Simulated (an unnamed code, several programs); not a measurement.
LaP in the zincblende structure, relaxed with r2SCAN in the unnamed code (plane waves, PAW): the symmetry is F-43m (No. 216, cubic); a = 6.633 Å in the conventional setting, 36.48 Å³ an atom. La is surrounded by 4 P at 2.87 Å; P is surrounded by 4 La at 2.87 Å. The cell was then scaled with its shape and fractional coordinates held. Note: simulated data, non-magnetic, for a generated structure that need not be the stable one.

```tsv
V (Å³/atom)	E (meV/atom)
34.287	21.77
36.476	0.00
37.570	4.74
38.664	18.14
```

Q: Pass a cubic E = c₀ + c₁u + c₂u² + c₃u³, with u = V − 36.749 Å³, through these points.

A: c₀ = 0.30, c₁ = +2.212, c₂ = 4.029, c₃ = -0.1670 (meV and Å³).

Q: Where is the minimum, and what bulk modulus follows?

A: dE/du = 0 at u = -0.270, so V₀ = 36.48 Å³. B = V₀ d²E/dV² = 36.48 × (2c₂ + 6c₃u) = 36.48 × 8.329 = 304 meV/Å³, and 1 meV/Å³ is 0.16022 GPa: 49 GPa. A third-order Birch-Murnaghan fit to all five points gives 36.48 Å³ and 48 GPa.

Q: Predict the energy and the pressure at the withheld volume, 35.381 Å³.

A: With u = -1.368: E ≈ 5.24 meV and P = −dE/dV ≈ +1.56 GPa. The run gives 5.19 meV and, from its stress, +1.56 GPa.

Timing: 5 of the runs behind this (r2SCAN single point; inputs of 2 atoms) needed 4.6 to 4.8 s of wall time each (median 4.8 s), on 2 threads of Arm Neoverse N1. Launch command: `dft run input.yaml --threads 2 --pin off --max-ram 2764MiB --backend cpu --events-out ev --progress --plain --runs-dir out`. The hosts were shared, and the unnamed code was a development build.
